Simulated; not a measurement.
## Kick test of a cell of Ge₂TeO₄

The cell was found from a structure generator's guess, not taken from experiment.

All numbers below come from DFT PBE, scalar-relativistic, plane waves, PAW. Plane waves to 420 eV, a k mesh through Γ of 12×12×8 on the computed 7-atom cell and Gaussian smearing (0.02 eV); no spin polarisation.

The cell below (7 atoms, space group C2/m (No. 12)) is relaxed within its symmetry.

```
Ge Te O
1.0
     7.40735   -1.63586   -0.00125
     7.40735    1.63586   -0.00125
    -1.18338    0.00000    4.74975
Ge Te O
2 1 4
Direct
  0.33600 0.33600 0.37810
  0.66400 0.66400 0.62190
  0.00000 0.00000 0.00000
  0.42183 0.42183 0.74537
  0.57817 0.57817 0.25463
  0.10636 0.10636 0.75195
  0.89364 0.89364 0.24805
```

For the test it was strained at random (σ = 1.5 % a component), the atoms were moved at random (σ = 0.10 Å), and all was relaxed again on a coarse 4×4×4 mesh (in the run’s order of axes) with 0.10 eV smearing, with no symmetry imposed.

No dispersion correction is applied, so the spacing and binding between layers, chains or molecules are poorly described. Spin–orbit coupling, which can matter for Te, is left out.

Task: Is the structure stable against such a distortion?

Result: It doesn't return. The energy falls by 10 meV/atom on that mesh, the volume changes by -1.9 %, and the end has space group P1 (No. 1) at a loose tolerance. Relaxed again on an 8×6×4 mesh with 0.02 eV smearing, the new structure lies 9 meV/atom below the first (mesh in the axes of the run's cell; the cell below is made exact in the group named). Space group P1 (No. 1), triclinic, a = 3.330 Å, b = 4.691 Å, c = 7.571 Å, α = 76.7°, β = 77.6°, γ = 89.5°. Ge on its first site has 3 O at 1.94–2.00 Å; Ge on its second site has 2 O at 1.91–2.01 Å and 1 O at 2.21 Å; around Te lie 3 O at 2.01–2.07 Å, 2 O at 2.34–2.42 Å and 1 O at 2.61 Å; O on its first site has 1 Ge at 2.00 Å, 1 Te at 2.02 Å and 1 Te at 2.34 Å; 3 more sites not described.

```
CELL_PARAMETERS angstrom
3.32956 0.00000 0.00000
0.04072 4.69121 0.00000
1.62290 1.72131 7.19171
ATOMIC_POSITIONS crystal
Ge 0.32421 0.40731 0.34524
Ge 0.63604 0.62907 0.66408
Te 0.06008 0.00403 0.98486
O 0.43241 0.74351 0.12288
O 0.57385 0.23193 0.80570
O 0.09989 0.73335 0.81147
O 0.87353 0.25081 0.26578
```

Wall time of the runs with 7 atoms in the input, where recorded: PBE single point, 3.2 s; PBE cell relaxation (2 runs), 1.8 to 5.3 min each. They ran on one thread of Intel Xeon 6975P-C (Granite Rapids). Launch command: `dft run input.yaml --threads 1 --pin off --max-ram 2560MiB --backend cpu --events-out ev --progress --plain --runs-dir out`. Each time covers all that its run computed. The hosts were shared with other jobs. The program was a development build.
